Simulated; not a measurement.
Start of a relaxation of In3GaSb2N2:

```cif
data_structure
_symmetry_space_group_name_H-M 'Cmm2'
_symmetry_Int_Tables_number 35
_cell_length_a 7.7900
_cell_length_b 7.7900
_cell_length_c 5.5100
_cell_angle_alpha 90.000
_cell_angle_beta 90.000
_cell_angle_gamma 90.000
_cell_volume 334.37
loop_
_atom_site_label
_atom_site_type_symbol
_atom_site_symmetry_multiplicity
_atom_site_Wyckoff_symbol
_atom_site_fract_x
_atom_site_fract_y
_atom_site_fract_z
_atom_site_occupancy
In1 In 4 c 0.75000 0.25000 0.50000 1
In2 In 2 b 0.00000 0.50000 0.00000 1
Ga1 Ga 2 a 0.00000 0.00000 0.00000 1
Sb1 Sb 4 e 0.00000 0.25000 0.25000 1
N1 N 4 d 0.25000 0.50000 0.75000 1
```

Computed with DFT PBE, scalar-relativistic, plane waves, PAW. Cutoff 420 eV, Gaussian smearing, Γ-centred meshes. Cell and atoms relax first on a coarse mesh, the cell is then made exact in the group found at 0.06 to 0.08 Å, and last on a converged mesh; the steps can't lower the symmetry of their start. No spin polarisation.

A guess keeps its type if space group and coordination stay and the shape of the cell changes little (axis ratios within about 15 %, angles within 6°); the volume may change.

Task: Will the relaxed cell still be of the starting type?

Result: It doesn't keep its type. The symmetry stays Cmm2 (No. 35). The volume per atom grows by 11.2 %, from 20.9 to 23.2 Å³. The shortest distance goes from 2.39 Å (Ga–N, Ga–Sb and In–N) to 1.95 Å (Ga–N). Counting neighbours within 15 % of an atom's shortest distance, the start has Ga 4, In 4, N 4, Sb 4 and the end Ga 2, In 2, N 2, Sb 4. In detail, at the end In on a site of symmetry 2 is surrounded by 2 N at 2.32 Å and 2 Sb at 3.08 Å; Ga has 2 N at 1.95 Å and 2 Sb at 2.76 Å; around Sb lie 1 Ga at 2.76 Å, 1 In at 2.82 Å, 2 In at 3.08 Å and 2 Sb at 3.39 Å; N has 1 Ga at 1.95 Å and 3 In at 2.20–2.32 Å; 1 more site not described.

```cif
data_structure
_symmetry_space_group_name_H-M 'P 1'
_symmetry_Int_Tables_number 1
_cell_length_a 5.4986
_cell_length_b 5.4986
_cell_length_c 6.3407
_cell_angle_alpha 90.000
_cell_angle_beta 90.000
_cell_angle_gamma 104.170
_cell_volume 185.88
loop_
_atom_site_label
_atom_site_type_symbol
_atom_site_fract_x
_atom_site_fract_y
_atom_site_fract_z
_atom_site_occupancy
In1 In 0.50000 0.00000 0.61478 1
In2 In 0.50000 0.50000 0.95246 1
In3 In 0.00000 0.50000 0.61478 1
Ga1 Ga 0.00000 0.00000 0.91406 1
Sb1 Sb 0.76643 0.23357 0.20850 1
Sb2 Sb 0.23357 0.76643 0.20850 1
N1 N 0.76025 0.76025 0.74346 1
N2 N 0.23975 0.23975 0.74346 1
```

Formation energies are uncorrected and refer to the elements' standard structures at the same level (N₂ as a molecule).

Task: At what energy does it end?

Result: +0.22 eV/atom. It can't be a ground state, since the elements alone are lower.

The last run used a 6×6×6 mesh for its 8-atom cell and Gaussian smearing of 0.10 eV. Spin–orbit coupling, which can matter for Sb, is left out. A structure relaxed within its symmetry needn't be a true minimum. Another cell of the same search, in P3m1, lies 169 meV/atom lower, so this cell isn't the stable form at this level.

Timing: 4 of the runs behind this (PBE cell relaxation; inputs of 8 atoms) needed 37 s to 11 min of wall time each, on one thread of Intel Xeon 6975P-C (Granite Rapids). Launch command: `dft run input.yaml --threads 1 --pin off --max-ram 2560MiB --backend cpu --events-out ev --progress --plain --runs-dir out`. The hosts were shared, and the program was a development build.
